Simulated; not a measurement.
## TlCl (Pm-3m): G0W0 and the treatment of frequencies and band sums

```
CELL_PARAMETERS angstrom
3.80000 0.00000 0.00000
0.00000 3.80000 0.00000
0.00000 0.00000 3.80000
ATOMIC_POSITIONS crystal
Tl 0.00000 0.00000 0.00000
Cl 0.50000 0.50000 0.50000
```

Held fixed:

* orbitals: PBE
* datasets: hard PAW set made for 700 eV
* k mesh: 4×4×4
* response cutoff: 200 eV
* wave cutoff: 700 eV
* spin-orbit coupling: off

The gap is read direct at k = (0, 0, -0.5), linearised, between the Kohn-Sham band edges among the points solved. ε∞ is the electronic dielectric constant on this mesh. Runs with cut sums weigh the q → 0 term analytically. The completed-sum build treats it its own way, which on a coarse mesh shifts the gap as well.

```csv
treatment,KS gap (eV),G0W0 gap (eV),ε∞
"contour deformation, sums cut at 353 empty bands",2.01,3.14,5.8
"plasmon pole fitted at 15.85i eV, sums cut at 353 empty bands",2.01,3.12,5.8
"contour deformation, 144 empty bands and completed sums (trial build, its own q → 0 term)",2.01,3.36,5.8
```

Farthest from contour deformation, sums cut at 353 empty bands in the G0W0 gap: contour deformation, 144 empty bands and completed sums (trial build, its own q → 0 term) (+0.23 eV). The nearest differs by 0.017 eV.

The cell is a model at fixed atoms and needn't be the relaxed known crystal. Points k are given in fractions of the reciprocal vectors. The mesh is coarse, so these are values at the stated settings, not converged ones. Band sums or response are cut, so the gap isn't at its basis limit. Filled d shells converge slowest, and with PAW files the limit can differ from the all-electron one by tenths of an eV. The gap is read on the mesh, and the crystal's band edges can lie off it. Meshes this coarse can overestimate the dielectric constant by a tenth and more.
